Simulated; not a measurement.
**Formation energy of CsAu**

```yaml
crystal:
  lattice:
    - [4.27406, 0.00000, 0.00000]
    - [0.00000, 4.27406, 0.00000]
    - [0.00000, 0.00000, 4.27406]
  atoms:
    - { symbol: Cs, position: [0.50000, 0.50000, 0.50000] }
    - { symbol: Au, position: [0.00000, 0.00000, 0.00000] }
```

The cell comes from a relaxation on PAW files under the same functional, begun from a database entry that needn't be the ground state.

Computed with an electronic-structure code; functional r²SCAN, scalar-relativistic. Settings: a Γ-centred 10×10×10 k mesh, Fermi–Dirac smearing of 0.05 eV, no spin polarisation. Methods: LAPW: all electrons, basis error target 0.5 meV/atom; PAW: frozen-core files, cutoff 500 eV; crystal datasets: all electrons, by PAW datasets that the program makes for each cell.

The elements are taken as Au fcc, Cs bcc, each relaxed on PAW files under the same functional and computed by the same method as the compound; zero-point and thermal terms are left out.

Spin–orbit coupling is left out, which matters for the heavy atoms. The PAW files were made under PBE.

Q: Give the formation energy by each method, with the residual pressure at this cell and the LAPW gap.

A: 

```tsv
method	ΔE(formation) (eV/atom)	P at this cell (GPa)	gap (eV)
LAPW	-0.362	0.00	1.32
PAW	-0.362	0.00	–
crystal datasets	-0.362	0.00	–
```

Q: Give the LAPW value for one formula unit in kJ/mol.

A: -0.362 eV/atom × 2 atoms × 96.485 kJ/(mol·eV) = -69.9 kJ/mol, at zero temperature and without zero-point motion.

Q: How does the cell move when LAPW relaxes it further?

A: It takes no step: the LAPW pressure of 0.00 GPa and the forces already lie within the run's tolerances.

Timing: 4 timed runs behind this (inputs of 2 atoms) needed 13 to 49 s of wall time each, on one thread of Arm Neoverse V1. Launch command: `dft run input.yaml --threads 1 --pin off --max-ram 2048MiB --backend cpu --events-out ev --progress --plain --runs-dir out`. The hosts were shared, so the times are rough. The program was a development build.
